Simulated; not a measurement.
## Mn started on a Si site in β-Si3N4, 42 atoms, charge +1 (first site at 0.232, 0.406, 0.417 in fractions of the cell)

All numbers come from an electronic-structure code (PAW, plane waves, no spin–orbit coupling) at the single k point (¼, ¼, ¼) without its symmetry partners. The atoms were relaxed with PBEsol in a fixed cell; other functionals are single points on those atoms unless said otherwise. The valence top and gap of the host come from its small cell on a dense mesh, with the band extrema sought between the mesh points, lined up by the mean potential, PBEsol gap 4.19 eV, r²SCAN gap 4.98 eV. The charge correction uses an assumed dielectric constant of 8.

Cell: a = 7.625 Å, b = 7.625 Å, c = 8.731 Å, α = 90.00°, β = 90.00°, γ = 120.00°.

Nearest atoms after relaxation, from the placed atom (for vacancies from the middle of the vacant sites): N at 1.75 Å, N at 1.76 Å, N at 1.76 Å, N at 1.78 Å, Si at 2.94 Å, Si at 2.94 Å, Si at 3.04 Å, Si at 3.04 Å.

Chemical potentials μ are those of reference phases of the elements at zero temperature by the same functional (the usual solids, diamond for C, grey Sn, and the molecules H2, N2, O2, F2, Cl2, Br2 and S8).

```tsv
functional	E(defect) − E(host) − Σ nμ + q·E_VBM (eV)	monopole (eV)	alignment (eV)	formation energy at E_F = VBM (eV)	moment (μB)	wall time, shared host
PBEsol	3.60	0.33	0.06	3.99	0 (no spin)	30 s on NVIDIA H100 (relaxation)
r²SCAN	3.62	0.33	0.05	4.00	0 (no spin)	11 s on NVIDIA H100
```

r²SCAN one-electron levels near the gap (the ten most localised at most), from the host's valence top, not corrected for the charge's images:

| level (eV) | spin | filling | atoms sharing it | element of the atom with most weight |
| --- | --- | --- | --- | --- |
| 0.64 | both | 1.99 | 2.3 | Mn |
| 0.75 | both | 0.01 | 3.4 | Mn |
| 1.89 | both | 0.00 | 3.0 | Mn |
| 2.28 | both | 0.00 | 3.0 | Mn |
| 2.73 | both | 0.00 | 2.8 | Mn |

The runs had no spin polarisation though PBEsol leaves holes or close levels at the Fermi level; a state of higher spin may be lower.

All elements are taken at their own reference at once; growth conditions shift these energies, within the limits that competing phases set.

One k point and a cell of this size can leave errors of several tenths of an eV in such numbers.
